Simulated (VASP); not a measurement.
Sc (an interface model), 8 atoms in the cell. The cell holds a interface, 8 atoms: a = 3.319 Å, b = 3.319 Å, c = 20.746 Å, α = 90.00°, β = 90.00°, γ = 120.00°. The cell was built by a generator and needn't be a form met in nature.

| Quantity | Value |
| --- | --- |
| Program | VASP 6.6.1 |
| Task | single point |
| Functional | PBE |
| Potentials or basis | VASP PAW PBE potentials, release 64 (Sc_sv) |
| Cutoff | 520 eV |
| k mesh | 16 × 16 × 4 |
| Occupations | methfessel-paxton, width 0.1 eV |
| Spin | no spin polarisation |
| Dipole correction | no |
| Further INCAR settings | ALGO = Normal; EDIFF = 1e-07; NBANDS = 54 |

Potentials or basis: VASP PAW PBE potentials, release 64 (Sc_sv).

Command:

```bash
$ cat potpaw_PBE.64/Sc_sv/POTCAR > POTCAR
$ mpirun -np 2 vasp_std > vasp.out
```

Hardware: 2 MPI ranks on Intel(R) Xeon(R) Platinum 8259CL CPU @ 2.50GHz (Skylake/Cascade Lake), on a shared host.

Problem. How long does it take, and how much memory?

Solution. It took 14 min on 2 MPI ranks on Intel(R) Xeon(R) Platinum 8259CL CPU @ 2.50GHz (Skylake/Cascade Lake), with other jobs on the host, peak memory 0.78 GiB a rank. Counts: scf iterations 18, k points 90.
